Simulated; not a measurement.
An input:

```yaml
crystal:
  lattice:
    - [14.0, 0.0, 0.0]
    - [0.0, 14.4, 0.0]
    - [0.0, 0.0, 14.8]
  atoms:
    - { symbol: Cr, position: [0.5, 0.5, 0.5], spin: 8.0 }
  symmetry: { detect: false, time_reversal: true }
hamiltonian:
  xc: pbe
  pseudopotentials:
    kind: paw
    paw:
      Cr: "pseudopotentials/Cr.paw"
basis:
  ecutwfc: 420
  fft_grid_basis: typed
kpoints:
  mp_grid: { grid: [1, 1, 1], shift: [0, 0, 0] }
magnetization:
  spin_polarized: true
scf:
  occupations: { method: fermi_dirac, width: 0.01 }
```

and its output:

```
Warning: where an SCF of this run starts from atoms to list the orders of its open shells, Cr (site 0, from 0) starts with 5.00 μB on its 3d shell and 1.00 μB on its 4s shell, in the place of the 8.00 μB that the deck gives it: its open shells can hold no more by Hund's first rule. To start from spheres of the given moment, type scf.initial_density.shell_occupations: []
Engine: dft, aarch64-unknown-linux-gnu
Pseudopotentials: kind: paw
Pseudopotential: Cr, paw, valence charge 14, recommended cutoff 420 eV (normal) 
Functional definition: PBE
  parameter kappa = 0.804
  parameter beta = 0.06672455060314922
  exchange = pbe_x(kappa = kappa, mu = beta*pi^2/3)
  correlation = pbe_c(beta = beta)
Crystal: 1 atoms, lattice volume = 2983.680 Å³
Basis set: ecut = 420 eV, 58327 PW (Γ)
Bands: 15, of which v1, the nominal top of the filled ones, is band 7 counted from 1 (6 counted from 0)
Symmetry: 1 space group operations
k-points: 1
Non-local potential: Cr, projectors of the file, l = 0: 3, l = 1: 2, l = 2: 3, l = 3: 1
PAW form: soft (Blöchl's): semilocal exchange-correlation on the pseudo side does not see the compensation charge
PAW one-centre angular grid: Cr, 590 points (default); XC on 64 Gauss nodes
Initial density: superposition of atomic densities (neutral atoms: chi_scale 0, normalization atom)
Starting moments: Σ|m| = 8 μB on 1 of 1 site
Initial wavefunctions: pseudopotential atomic-orbital guess
Functional: x = pbe(κ = 0.804, μ = 0.2195149727645171), c = pbe(β = 0.06672455060314922)
iter 1 solved again at ethr=1.79e-3 eV; its pass at ethr=3.10e-3 eV (dr2=2.51e-1 eV) is discarded
SCF iter   1: F=—  HF=-3373.680755 eV  |F-HF|=—  |Δ(HF+E_count)|=         —  Δρ=2.69e-3 (↑2.69e-3 ↓6.19e-5)  dr2=2.69e-1  dr2_m=5.15e-2  M=6.000 μB ∫|m|=6.018 μB  β_m=0.30  ethr=1.79e-3  ⟨swp⟩=1.0  Hψ=262  notcnv=0
Mixer restart at iter 1: flushing history
spin=Collinear: Resta preconditioning applied to the charge; magnetization (m = ρ↑ − ρ↓) channel mixes plain (no charge-response kernel on spin).
SCF iter   2: F=—  HF=-3373.630113 eV  |F-HF|=—  |Δ(HF+E_count)|=   5.06e-2  Δρ=2.98e-4 (↑2.98e-4 ↓2.80e-4)  dr2=8.86e-3  dr2_m=1.08e-3  M=6.000 μB ∫|m|=6.017 μB  β_m=0.31  ethr=1.79e-3  ⟨swp⟩=4.0  Hψ=74  notcnv=0
SCF iter   3: F=—  HF=-3373.629221 eV  |F-HF|=—  |Δ(HF+E_count)|=   8.91e-4  Δρ=1.67e-4 (↑1.61e-4 ↓1.67e-4)  dr2=2.83e-3  dr2_m=3.26e-4  M=6.000 μB ∫|m|=6.016 μB  β_m=0.51  ethr=6.33e-5  ⟨swp⟩=3.5  Hψ=78  notcnv=0  defer=1
SCF iter   4: F=—  HF=-3373.629101 eV  |F-HF|=—  |Δ(HF+E_count)|=   1.20e-4  Δρ=2.07e-5 (↑2.07e-5 ↓1.64e-5)  dr2=2.76e-5  dr2_m=1.19e-6  M=6.000 μB ∫|m|=6.016 μB  β_m=0.63  ethr=2.02e-5  ⟨swp⟩=4.0  Hψ=73  notcnv=0  defer=1
SCF iter   5: F=—  HF=-3373.629235 eV  |F-HF|=—  |Δ(HF+E_count)|=   1.34e-4  Δρ=4.09e-6 (↑4.09e-6 ↓8.35e-7)  dr2=3.07e-7  dr2_m=1.13e-7  M=6.000 μB ∫|m|=6.016 μB  β_m=0.70  ethr=1.97e-7  ⟨swp⟩=4.0  Hψ=73  notcnv=0  defer=5
SCF iter   6: F=—  HF=-3373.629256 eV  |F-HF|=—  |Δ(HF+E_count)|=   2.15e-5  Δρ=2.89e-6 (↑2.89e-6 ↓1.34e-7)  dr2=1.28e-7  dr2_m=5.23e-8  M=6.000 μB ∫|m|=6.016 μB  β_m=0.85  ethr=2.19e-9  ⟨swp⟩=3.5  Hψ=67  notcnv=0  defer=5
iter 7 met the thresholds in force, and the SCF goes on: an eigenvalue changes by 4.46 meV, over its tolerance of 0.50 meV (output.eigenvalues, Limitations)
SCF iter   7: F=-3373.629257 eV  HF=-3373.629257 eV  |F-HF|=9.38e-8  |Δ(HF+E_count)|=   1.62e-7  Δρ=4.60e-7 (↑4.60e-7 ↓1.16e-7)  dr2=5.54e-9  dr2_m=9.74e-10  M=6.000 μB ∫|m|=6.016 μB  β_m=0.83  ethr=7.14e-10  ⟨swp⟩=1.0  Hψ=88  notcnv=0
iter 8 met the thresholds in force, and the SCF goes on: an eigenvalue changes by 1.32 meV, over its tolerance of 0.05 meV (output.eigenvalues, Limitations)
SCF iter   8: F=-3373.629257 eV  HF=-3373.629257 eV  |F-HF|=7.30e-10  |Δ(HF+E_count)|=   8.96e-8  Δρ=6.96e-8 (↑6.96e-8 ↓1.81e-8)  dr2=1.09e-10  dr2_m=2.21e-11  M=6.000 μB ∫|m|=6.016 μB  β_m=1.00  ethr=3.96e-11  ⟨swp⟩=1.0  Hψ=88  notcnv=0
Mixer restart at iter 8: flushing history
iter 9 met the thresholds in force, and the SCF goes on: an eigenvalue changes by 0.12 meV, over its tolerance of 0.06 meV (output.eigenvalues, Limitations)
SCF iter   9: F=-3373.629257 eV  HF=-3373.629257 eV  |F-HF|=8.41e-10  |Δ(HF+E_count)|=   1.14e-9  Δρ=1.53e-7 (↑1.53e-7 ↓2.64e-8)  dr2=7.73e-10  dr2_m=1.16e-10  M=6.000 μB ∫|m|=6.016 μB  β_m=1.00  ethr=1.00e-12  ⟨swp⟩=1.0  Hψ=88  notcnv=0  κ⁻¹=1.0e0(r=1)
SCF iter  10: F=-3373.629257 eV  HF=-3373.629257 eV  |F-HF|=8.50e-11  |Δ(HF+E_count)|=  2.07e-10  Δρ=8.43e-9 (↑8.43e-9 ↓4.79e-9)  dr2=2.74e-12  dr2_m=1.32e-13  M=6.000 μB ∫|m|=6.016 μB  ethr=1.00e-12  ⟨swp⟩=1.0  Hψ=82  notcnv=0
SCF 1 converged in 10 iterations: F = -3373.629257 eV  dr2 = 2.74e-12
iteration 10: the least curvature of the free energy that was read at this close is 0.751 (0.902 in the run's own bands): not negative
SCF converged after 10 iterations
an eigenvalue changed by more than its tolerance at an iteration that met the thresholds in force, so the SCF went on 3 times, its first undamped step at iteration 8: the last check found none over its tolerance
Magnetization: 6.0000 μB (10.0000 up, 4.0000 down)
Absolute magnetization: 6.0163 μB (∫|ρ↑−ρ↓|, with the PAW one-centre terms)
Spin contamination: 0.0001 ħ² per cell (⟨S²⟩ above its minimum at these occupations)
Per-site moments (μB) at R_I (Å): [(5.999883859217011, 5.775)]
Free energy (F): -3373.629257 eV
Harris-Foulkes:  -3373.629257 eV  (|F-HF|=8.50e-11)
Internal energy: -3373.629257 eV  (E = F + TS)
E sigma→0 (E₀):  -3373.629257 eV
Fermi energy:    -2.423534 eV
--- Per-component energies (eV) ---
  E_band       = -431.065864
  E_kinetic    = 344.507905
  E_local      = -3943.540405  (includes V_loc(G=0)·N_el)
  E_nonlocal   = 92.135093
  E_hartree    = 1752.032553
  E_xc         = -134.750652
  E_vxc        = -171.361196  (∫ρ·V_xc dr)
  E_paw        = -1206.112434  (= ΣΔE_a)
  E_vpaw       = -256.872666  (= ΣTr[D̂ρ^β])
  E_aug_tail   = 0.000379  (compensation charges beyond the density's cutoff)
  E_ewald      = -277.901696
  E_smearing   = -0.000000  (= −TS)
  E_closure    = -0.000000  (closes the sum)
  Σ components = -3373.629257   (vs F -3373.629257, Δ=0.00e0)
--- Band table (eV) ---
  k-point 0 ↑: bands = ["-74.6615", "-46.1280", "-46.1279", "-46.1279", "-4.3632", "-3.6191", "-3.6191", "-3.6191", "-3.6191", "-3.6191", "-1.1128", "-1.1115", "-1.1099", "-0.1633", "0.4980"]
  k-point 0 ↓: bands = ["-70.2670", "-41.7649", "-41.7649", "-41.7649", "-1.2441", "0.1782", "0.4337", "0.4341", "0.4396", "0.4397", "0.4399", "0.7319", "0.7677", "0.8020", "0.8057"]
```

Launched by

```sh
dft run input.yaml --threads 4 --pin off --max-ram 8192MiB --backend cpu --events-out ev --progress --plain --runs-dir out
```

On 4 threads of Arm Neoverse V2 (shared host) this took about 12 s of wall time and 40 s of CPU time, with 1.6 GiB at the peak.
